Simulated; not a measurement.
Theory: DFT PBE, scalar-relativistic, plane waves, PAW. All cells share a 420 eV cutoff and Γ-centred k meshes spaced about 0.3 Å⁻¹ or finer (0.25 for metals, 2π included). No spin polarisation.

Relaxed forms of Rb2PbS2:

Cell 1. Space group P-3m1 (No. 164), trigonal, a = 4.855 Å, c = 8.265 Å. Rb has 3 S at 3.11 Å, 3 Rb at 3.79 Å, 1 S at 3.90 Å and 3 Pb at 4.00 Å; Pb is surrounded by 6 S at 3.18 Å and 6 Rb at 4.00 Å; around S lie 3 Rb at 3.11 Å and 3 Pb at 3.18 Å.

Cell 2. Space group R-3m (No. 166), trigonal, a = 4.686 Å, c = 30.612 Å. Rb has 3 S at 3.10 Å; around Pb lie 6 S at 3.14 Å; S is surrounded by 3 Rb at 3.10 Å and 3 Pb at 3.14 Å.

Cell 3. Space group P1 (No. 1), triclinic, a = 4.284 Å, b = 5.413 Å, c = 8.754 Å, α = 106.8°, β = 103.9°, γ = 90.1°. Rb on its first site has 3 S at 3.22–3.36 Å, 2 S at 3.60–3.62 Å, 4 Pb at 3.98–4.14 Å and 4 Rb at 4.01–4.28 Å; Rb on its second site has 4 S at 3.32–3.34 Å, 1 Pb at 3.85 Å, 4 Rb at 4.01–4.28 Å and 1 Pb at 4.17 Å; Pb has 3 S at 2.61–2.77 Å and 6 Rb at 3.85–4.17 Å; around S on its first site lie 1 Pb at 2.61 Å, 4 Rb at 3.33–3.36 Å and 2 Rb at 3.60–3.62 Å; 1 more site not described.

**Question.** How do gap and energy differ between these forms?

**Answer.** Gaps on the mesh: 1.60 eV for cell 3, 1.21 eV for cell 1, 0.80 eV for cell 2. Lowest in energy is cell 3; cell 1 lies 147 meV/atom higher and cell 2 lies 163 meV/atom higher. The lowest form also has the widest gap. Counting S atoms around Pb and Rb (those within 1.25 times the shortest such distance or 1.15 times the sum of covalent radii; the shortest distance is added where it is long for a bond; a slash parts the counts of unlike sites): cell 1 (P-3m1, 33.7 Å³/atom) has Rb 3, Pb 6 from 3.2 Å; cell 2 (R-3m, 38.8 Å³/atom) has Rb 3, Pb 6 from 3.1 Å; cell 3 (P1, 37.6 Å³/atom) has Rb 4/5, Pb 3.

Gaps are read on each cell's k mesh and can be smaller between its points; Kohn–Sham gaps at this level usually fall short of measured ones. The missing spin–orbit coupling can work the other way here. These runs have no spin–orbit coupling, which can matter for Pb. With atoms moved at random, cell 1 (by 147 meV/atom) fell into a lower structure and cell 3 came back. Cell 2 had no clear such test and can be a saddle point. Some candidate types were left out of the draw beforehand, so a known form may be missing.

Wall time of the runs, where recorded: PBE cell relaxation (3 runs, 5 atoms), 26 s to 1.8 min each on one thread; PBE phonon run, 13 min on 3 threads. They ran on Arm Neoverse V1. Launch command of the longest: `dft run input.yaml --threads 3 --pin off --max-ram 7680MiB --backend cpu --events-out ev --progress --plain --runs-dir out`. Each time covers all that its run computed. The hosts were shared with other jobs. The program was a development build.
